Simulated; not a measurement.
# Orderings of GaIr₅ on the fcc lattice

All numbers below come from an electronic-structure code, DFT PBE, scalar-relativistic, plane waves, PAW. All cells share a 420 eV cutoff and Γ-centred k meshes spaced at most about 0.3 Å⁻¹ (about 0.25 or finer for metals, 2π included). No spin polarisation.

These are static total energies at zero pressure. Each row is a relaxed arrangement of Ga and Ir on shared sites of the fcc type. The column n gives the unlike atoms among the 12 nearest shared sites, averaged over those sites; energies count from the lowest row.

```tsv
row	space group	source	atoms	n (of 12)	V (Å³/atom)	gap on mesh (eV)	ΔE (meV/atom)
1	P-3m1 (No. 164)	invented	6	2.00	14.48	0	2.3
2	P4/mmm (No. 123)	invented	6	2.67	14.46	0	0.0
3	Cmmm (No. 65)	invented	6	4.00	14.56	0	?
```

The cell of row 3:

Space group Cmmm (No. 65). a = 3.885 Å, b = 11.707 Å, c = 3.840 Å, α = 90.00°, β = 90.00°, γ = 90.00°
```json
{"atom": "Ga", "site": "2a", "symmetry": "mmm", "x": "0.0000", "y": "0.0000", "z": "0.0000"}
{"atom": "Ir", "site": "4i", "symmetry": "m2m", "x": "0.0000", "y": "0.3287", "z": "0.0000"}
{"atom": "Ir", "site": "4j", "symmetry": "m2m", "x": "0.5000", "y": "0.3334", "z": "0.5000"}
{"atom": "Ir", "site": "2c", "symmetry": "mmm", "x": "0.5000", "y": "0.0000", "z": "0.5000"}
```

Question: Estimate the missing energy, and say where the row ranks.

Answer: 13.4 meV/atom, above row 1, the highest. It has the most unlike neighbours and lies highest, so they cost energy here. Row 3: Around Ga lie 12 Ir at 2.73–2.79 Å; Ir on a site of symmetry m2m has 10 Ir at 2.68–2.78 Å and 2 Ga at 2.79 Å; Ir on a second site of symmetry m2m is surrounded by 10 Ir at 2.70–2.75 Å and 2 Ga at 2.74 Å; around Ir on a site of symmetry mmm lie 4 Ga at 2.73 Å and 8 Ir at 2.75–2.78 Å.

The k mesh leaves some 4 meV/atom of noise in the energy of each metallic cell. Spin–orbit coupling, which can matter for Ir, is left out. The best arrangement computed on the hcp type lies 52 meV/atom higher than the lowest row. Only small cells were tried; in real samples the shared sites are often disordered. Some candidate types were left out of the draw beforehand, so a known form may be missing.
